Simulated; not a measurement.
# Structures of K$_{2}$W: which is lowest?

Plane-wave DFT with scalar-relativistic PAW potentials, cutoff 420 eV, Γ-centred meshes chosen by cell and gap, Gaussian smearing with energies taken to zero width. Every cell was relaxed (cell and atoms) in a run of its own, within the symmetry of its start. Functional: PBE.

Relaxed structures (starts from databases or built by putting these elements on another compound's sites):
A. I4/mcm, 6 atoms in the computed cell, a = 9.754 Å, c = 4.751 Å; sites (symmetry × multiplicity) K m.2m × 8, W 422 × 4; start: built
B. Pnnm, 6 atoms in the computed cell, a = 9.238 Å, b = 9.284 Å, c = 2.696 Å; sites (symmetry × multiplicity) K ..m × 4, W ..2/m × 2; start: built

Rank them by energy. Could pressure change the order?

| structure | group | E − E(lowest) (meV/atom) | V (Å³/atom) | gap on mesh (eV) |
| --- | --- | --- | --- | --- |
| A | I4/mcm | 0.0 | 37.67 | 0.00 |
| B | Pnnm | 542 | 38.53 | 0.00 |

A is lowest, 542 meV/atom under B. The lowest is also the densest of these, so pressure wouldn't bring one of the others in at first order. Other structures may lie lower than all of these, and vibrations aren't counted.

Spin-orbit coupling is left out, which matters for the bands of heavy elements.

Time and hardware: of two timed runs behind this (PBE cell relaxation; inputs of 6 atoms), the shorter needed 2.1 min of wall time and the longer 2.6 min, on one thread of AMD EPYC 7B13 (Zen 3). Launch command: `dft run input.yaml --threads 1 --pin off --max-ram 2560MiB --backend cpu --events-out ev --progress --plain --runs-dir out`. The hosts were shared, and the program was a development build.
